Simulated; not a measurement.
Level of theory: DFT PBE, scalar-relativistic, plane waves, PAW. All cells share a 420 eV cutoff and Γ-centred k meshes spaced at most about 0.3 Å⁻¹ (about 0.25 or finer for metals, 2π included). Spin is collinear in cells that carry moments; the others ran without spin or lost their moments.

Each guess is relaxed in cell and atoms at zero pressure, on a coarse mesh first where it starts far from rest and then on a converged one. The steps can't lower the symmetry of the start, but it can rise. Energies are static (0 K, no zero-point motion).

Two unrelaxed guesses for Si5N:

A.

```xyz
6
Lattice="4.9789 0.0000 0.0000 -2.4894 4.3118 0.0000 0.0000 0.0000 4.0756" Properties=species:S:1:pos:R:3 pbc="T T T"
Si    2.4894    0.0000    2.0378
Si    1.2447    2.1559    2.0378
Si   -1.2447    2.1559    2.0378
Si    0.0000    2.8746    0.0000
Si    2.4895    1.4373    0.0000
N     0.0000    0.0000    0.0000
```

B.

```xyz
6
Lattice="0.0000 3.4506 3.4506 3.4506 0.0000 3.4506 3.4506 3.4506 0.0000" Properties=species:S:1:pos:R:3 pbc="T T T"
Si    4.5133    4.5133    4.5133
Si    2.3880    2.3880    4.5133
Si    2.3880    4.5133    2.3880
Si    4.5133    2.3880    2.3880
Si    0.0000    0.0000    0.0000
N     3.4506    3.4506    3.4506
```

**Question.** Which guess leads to the lower structure, and by how much?

**Answer.** B ends lower, by 0.37 eV/atom. A: P6/mmm at 14.6 Å³/atom → P6/mmm at 15.2 Å³/atom; B: F-43m at 13.7 Å³/atom → F-43m at 18.1 Å³/atom. Counting Si atoms around N (those within 1.25 times the shortest such distance or 1.15 times the sum of covalent radii, 1.27 where that leaves under three; a plus sign parts nearer from farther groups; the shortest distance is added where it exceeds 1.18 times the sum of covalent radii), the end of A has N 6+12 from 2.7 Å and the end of B has N 4. The end of A holds Si–Si nets (shortest 2.36 Å); the end of B holds Si–Si units of three or more atoms (shortest 2.38 Å). End of A. Conventional cell: a = 4.726 Å, c = 4.722 Å. Si on a site of symmetry mmm has 4 Si at 2.36 Å and 4 Si at 2.73 Å; Si on a site of symmetry -6m2 has 9 Si at 2.73 Å and 3 N at 2.73 Å; N is surrounded by 6 Si at 2.73 Å (long against covalent radii, as for large ions). End of B. Conventional cell: a = 7.577 Å. Si on a site of symmetry 3m is surrounded by 1 N at 1.82 Å, 3 Si at 2.38 Å and 6 Si at 2.98–3.11 Å; around Si on a site of symmetry -43m lie 12 Si at 3.11 Å (long against covalent radii, as for large ions); N is surrounded by 4 Si at 1.82 Å.

Ends held by symmetry can be saddle points. Neither end is the lowest form computed: that has space group P1 (No. 1) and lies 0.83 eV/atom below the better end. Even the lowest of the cells shown lies +0.81 eV/atom against the elements. The magnetic state reached may not be the lowest. Some types were kept out of the candidates beforehand, so the set may lack a known form.
